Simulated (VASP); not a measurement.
**BaO: single point with PBE**

BaO, a slab with vacuum:

```
Ba O
1.0
     3.90169    0.00000    0.00000
    -0.19371    5.30881    0.00000
     0.00000    0.00000   18.60175
Ba O
2 2
Cartesian
  0.6385 1.2280 8.3351
  2.6898 4.1624 10.2720
  0.9473 4.1667 8.4716
  2.9237 1.4747 10.2647
```

The cell was built by a generator and needn't be a form met in nature.

- Program: VASP 6.6.1
- Task: single point
- Functional: PBE
- Potentials or basis: VASP PAW PBE potentials, release 64 (Ba_sv, O)
- Cutoff: 520 eV
- k mesh: 4 × 3 × 1
- Occupations: methfessel-paxton, width 0.15 eV
- Spin: no spin polarisation

```json
{"Largest force": "1.495 eV/Å", "Band gap on the k mesh": "1.40 eV, direct"}
```

Forces on the atoms (eV/Å):
```
Ba   0.197  1.456  0.275
Ba  -0.079 -0.865  0.123
O   -0.085 -0.377  0.879
O   -0.033 -0.214 -1.276
```

Levels at points of the mesh, in eV from the valence-band top:
| k point | band 13 | band 14 | band 15 | band 16 | band 17 | band 18 | band 19 | band 20 |
| --- | --- | --- | --- | --- | --- | --- | --- | --- |
| (0.00, 0.00, 0.00) | -0.83 | -0.55 | -0.51 | 0.00 | 1.40 | 2.09 | 2.79 | 2.95 |
| (0.50, 0.00, 0.00) | -0.85 | -0.66 | -0.63 | -0.03 | 2.88 | 3.11 | 3.44 | 3.49 |

Wall time 3.2 min on 1 thread of AMD EPYC 7R43 64-Core Processor (Zen 3), on a shared host, peak memory 0.35 GiB.

Caveat: spin-orbit coupling is left out, which moves the levels of the heavy elements. A hybrid or GW would open this gap; PBE tends to underestimate it.
